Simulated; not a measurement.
# 6 guesses for LiZr2N2 and where they end

Level of theory: DFT PBE, scalar-relativistic, plane waves, PAW. Settings: cutoff 420 eV, Γ-centred meshes spaced at most about 0.3 Å⁻¹, and about 0.25 Å⁻¹ or finer for metals (2π included), Gaussian smearing. No spin polarisation in the final relaxations.

Each guess was relaxed in cell and atoms at zero pressure, within the symmetry of its start. All energies are static (0 K, no zero-point motion). Coordination counts N atoms around Li and Zr (those within 1.25 times the shortest such distance or 1.15 times the sum of covalent radii; the shortest distance is added where it is long for a bond).

```csv
guess,made from,start group,V start (Å³/atom),end group,V end (Å³/atom),coordination at the end,gap on mesh (eV),E over the lowest end (meV/atom)
1,CaIn2N2 type,C2/m,10.9,R-3m,15.0,"Li 6 from 2.5 Å, Zr 3",0,0
2,YbGe2Rh2 type,I4/mmm,13.3,I4/mmm,16.2,"Li 8 from 3.3 Å, Zr 4",0,20
3,random cell,P4mm,14.6,P4/mmm,17.6,"Li 4, Zr 2",0,1133
4,random cell,P6/mmm,12.7,P6/mmm,21.0,"Li 6 from 3.2 Å, Zr 2",0,1458
5,CdN2Cl2 type,Cmmm,17.4,?,?,?,?,?
6,Dy2SO2 type,P-3m1,11.5,P-3m1,18.7,"Li 6 from 3.8 Å, Zr 4",0,100
```

Guess 5 as it starts:

Space group Cmmm (No. 65). a = 7.076 Å, b = 7.171 Å, c = 3.426 Å, α = 90.00°, β = 90.00°, γ = 90.00°
```csv
atom,site,symmetry,x,y,z
Li,2a,mmm,0.0000,0.0000,0.0000
Zr,4h,2mm,0.2260,0.0000,0.5000
N,4i,m2m,0.5000,0.7500,0.0000
```

Question: Fill in the missing row: what does this guess relax into, and where does it rank?

Answer: It ends in space group Cmmm (No. 65), with a = 6.017 Å, b = 9.898 Å, c = 2.893 Å, 17.2 Å³/atom and no gap. It lies 0.91 eV/atom over the lowest end, above guess 6 and below guess 3. Counting N atoms around Li and Zr, this end has Li 2, Zr 4 and the lowest (guess 1) has Li 6 from 2.5 Å, Zr 3.

```cif
data_structure
_symmetry_space_group_name_H-M 'Cmmm'
_symmetry_Int_Tables_number 65
_cell_length_a 6.0170
_cell_length_b 9.8984
_cell_length_c 2.8932
_cell_angle_alpha 90.000
_cell_angle_beta 90.000
_cell_angle_gamma 90.000
_cell_volume 172.32
loop_
_atom_site_label
_atom_site_type_symbol
_atom_site_symmetry_multiplicity
_atom_site_Wyckoff_symbol
_atom_site_fract_x
_atom_site_fract_y
_atom_site_fract_z
_atom_site_occupancy
Li1 Li 2 a 0.00000 0.00000 0.00000 1
Zr1 Zr 4 j 0.50000 0.86651 0.50000 1
N1 N 4 g 0.68545 0.00000 0.00000 1
```

The zero of energy is the elements' standard structures at the same level (N₂ as a molecule); no fitted shifts are applied.

Question: Is the lowest end bound against the elements?

Answer: Yes: its formation energy is −1.05 eV/atom. Whether it is stable depends on the other phases of the system, which aren't compared here.

Cells relaxed within their symmetry can be saddle points. A lower structure may well exist outside this small set. Some types were kept out of the candidates beforehand, so the set may lack a known form.

Run times: 6 of the runs behind this (PBE cell relaxation; inputs of 5 atoms) needed 64 s to 3 min of wall time each (median 1.9 min), on one thread of Arm Neoverse V1. Launch command: `dft run input.yaml --threads 1 --pin off --max-ram 2560MiB --backend cpu --events-out ev --progress --plain --runs-dir out`. The hosts were shared with other jobs. The program was a development build.
